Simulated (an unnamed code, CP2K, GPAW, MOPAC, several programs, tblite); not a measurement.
Many methods on one cell: BeI2 (CdCl2 type)

BeI2 (CdCl2 type), relaxed with r2SCAN+rVV10 in the unnamed code, was computed with several methods. It is trigonal, R-3m (No. 166); a = 3.834 Å, c = 20.027 Å in the conventional setting, 28.33 Å³ an atom. Be has 6 I at 2.68 Å; I has 3 Be at 2.68 Å. The structure was generated, not taken from experiment, and needn't be the ground state; spin polarisation is off.

```cif
data_structure
_symmetry_space_group_name_H-M 'P 1'
_symmetry_Int_Tables_number 1
_cell_length_a 7.0330
_cell_length_b 7.0330
_cell_length_c 7.0330
_cell_angle_alpha 31.634
_cell_angle_beta 31.634
_cell_angle_gamma 31.634
_cell_volume 84.98
loop_
_atom_site_label
_atom_site_type_symbol
_atom_site_fract_x
_atom_site_fract_y
_atom_site_fract_z
_atom_site_occupancy
Be1 Be 0.00000 0.00000 0.00000 1
I1 I 0.25770 0.25770 0.25770 1
I2 I 0.74230 0.74230 0.74230 1
```

Gaps and times are for a single point on this cell; volume and bulk modulus come from each method's own relaxation or energy curve at fixed shape, which is too stiff where a cell has free coordinates or axes. Times are rough, from shared hosts (Arm Neoverse V1), and each method has its own mesh and cell size. A double dagger marks a value from a curve with shape and coordinates held. A star marks a curve whose lowest point is an end point. PM6 (MOPAC), PM7 (MOPAC), GFN1-xTB (tblite), GFN2-xTB (tblite) treat a cluster of cells at its zone centre, which samples few k points: where these miss a band edge, the gap comes out too large for that reason alone. Gaps from k meshes are read at a limited set of points (mesh, symmetry points, PBE's band edges), so each method's own least gap may be somewhat smaller. xTB and the PM methods were fitted mostly to molecules, and can miss a solid's gap by electronvolts. Minimal bases can be far off for gaps. Curves at held shape can't give the bulk modulus of a layered or molecular crystal, so none is listed. GLLB-SC's gap includes the derivative discontinuity. d marks a direct gap, i an indirect one (no mark: not told apart), a dash a value that wasn't computed or didn't pass its checks.

```csv
method,kind,gap (eV),own volume (Å³/atom),bulk modulus (GPa),atoms computed,processor time
light PBE (260 eV and a coarse mesh),light plane-wave,2.13 i,–,–,3,1.4 s
PBE/single zeta (GPAW),small basis,1.50 i,–,–,3,–
GFN1-xTB (tblite),tight binding,4.20,29.99‡,–,81,–
GFN2-xTB (tblite),tight binding,4.64,31.66*‡,–,81,–
PBE,semilocal,2.14 i,–,–,3,7.4 s
PM7 (MOPAC),semi-empirical,8.77,28.69‡,–,81,–
PM6 (MOPAC),semi-empirical,6.84,–,–,81,–
PBE/SZV (CP2K),small basis,1.37 i,–,–,3,–
r2SCAN,semilocal,2.51 i,–,–,3,19 s
PBE/DZVP (CP2K),small basis,2.09 i,–,–,3,–
GLLB-SC (GPAW),model potential,3.58,–,–,3,–
```

Against r2SCAN (2.51 eV) and with closed or daggered gaps left aside, the nearest gap at the points sampled is that of PBE (-0.37 eV) and the farthest that of PM7 (MOPAC) (+6.26 eV). r2SCAN is only a yardstick of convenience: semilocal gaps usually lie below measured ones, which GLLB-SC and hybrids aim to mend.

Spin-orbit coupling is left out, which matters wherever the heavy atoms make up the band edges.
